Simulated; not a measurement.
An ordered 8-atom cell of La3ScN4 on the wurtzite lattice (Pm) was put through the program (plane waves). The geometry is the r2SCAN minimum.

The cell:
```xyz
8
Lattice="5.6978 0.0000 0.0116 0.0000 3.9720 0.0000 0.0120 0.0000 6.9954" Properties=species:S:1:pos:R:3 pbc="T T T"
Sc    0.0724    0.0000    4.6282
La    0.1304    1.9860    1.1585
La    3.0370    1.9860    5.7845
La    2.9884    0.0000    2.4419
N     3.7058    0.0000    4.6898
N     3.3938    1.9860    1.1793
N     0.5082    1.9860    5.6147
N     0.4564    0.0000    2.5136
```

The output, standing remarks left out:
```
scf.n_extra_bands = 6 over 32 filled bands (N_el = 64.0): the run solves 38 bands
Pseudopotential: Sc, paw, valence charge 11, recommended cutoff 420 eV (normal)
Pseudopotential: La, paw, valence charge 11, recommended cutoff 420 eV (normal)
Pseudopotential: N, paw, valence charge 5, recommended cutoff 420 eV (normal)
Functional definition: PBE
Crystal: 8 atoms, lattice volume = 158.317 Å³
Basis set: ecut = 420 eV, 3109 PW (Γ)
Symmetry: 2 space group operations
Space group: Pm (ITA 6)
k-points: 40 of 96 (time reversal used)
preconditioner: auto → Resta (q_TF=auto, 2.346 Å⁻¹)  ε∞=4.9  [insulator: Δε(μ)=1.302 eV  σ=0.020 eV  ℏωp=20.9 eV]
SCF converged after 9 iterations
Free energy (F): -22432.791858 eV
Fermi energy:    10.258082 eV
--- Forces (eV/Å), atoms counted from 1 ---
  atom   1  Sc      0.06614      0.00000      0.02453
  atom   2  La    -0.02177      0.00000    -0.01760
  atom   3  La    -0.02966      0.00000      0.00963
  atom   4  La    -0.02828      0.00000    -0.00840
  atom   5  N     -0.05354      0.00000    -0.00336
  atom   6  N       0.02609      0.00000      0.00076
  atom   7  N       0.02354      0.00000      0.04572
  atom   8  N       0.01752      0.00000    -0.05128
--- Stress (GPa, compression-positive) ---
        0.697154       0.000000       0.006806
        0.000000       0.596017       0.000000
        0.006806       0.000000       0.526409
  P = ⅓ Tr σ = 0.6065 GPa (6.065 kbar)
--- Band table (eV; the first three rows and the last of 40) ---
  k-point 0: bands = […, 8.2043, 8.2755, 8.5781, 8.9422, 8.9926, 9.1147, 10.8847, 11.3699, 12.0372, 12.3628, …]
  k-point 1: bands = […, 8.1391, 8.1755, 8.4611, 8.8161, 8.8342, 9.1309, 11.1170, 11.3725, 12.0209, 12.3001, …]
  k-point 2: bands = […, 8.1392, 8.3455, 8.3532, 8.5020, 8.7376, 9.1417, 11.2689, 11.6115, 11.8514, 12.2345, …]
  k-point 39: bands = […, 8.3664, 8.6202, 8.6503, 8.6993, 8.7489, 9.3569, 11.8784, 12.1487, 12.2424, 12.4614, …]
```

**Question.** Reconstruct the input, leaving the band path aside.

**Answer.**
```yaml
crystal:
  # lattice and atoms as above
kpoints:
  mp_grid: { grid: [4, 6, 4] }
hamiltonian:
  xc: pbe
scf:
  occupations: { method: fermi_dirac, width: 0.02 }
  n_extra_bands: 6
output:
  forces: true
  stress: true
  eigenvalues: true
```
A single point prints forces and stress when the output block asks for them. This is the file that was run, less any keys that only write grids; thresholds and some counts can't be read off the log exactly.

Run as `dft run input.yaml --threads 4 --pin off --max-ram 6451MiB --backend cpu --events-out ev --progress --plain --runs-dir out`. Wall time 5.4 s on 4 threads of AMD EPYC 9R45 96-Core Processor (Zen 5) (shared host); peak host memory 0.74 GiB.

All values are calculated for a non-magnetic cell, which may be hypothetical.

Spin-orbit coupling is left out.
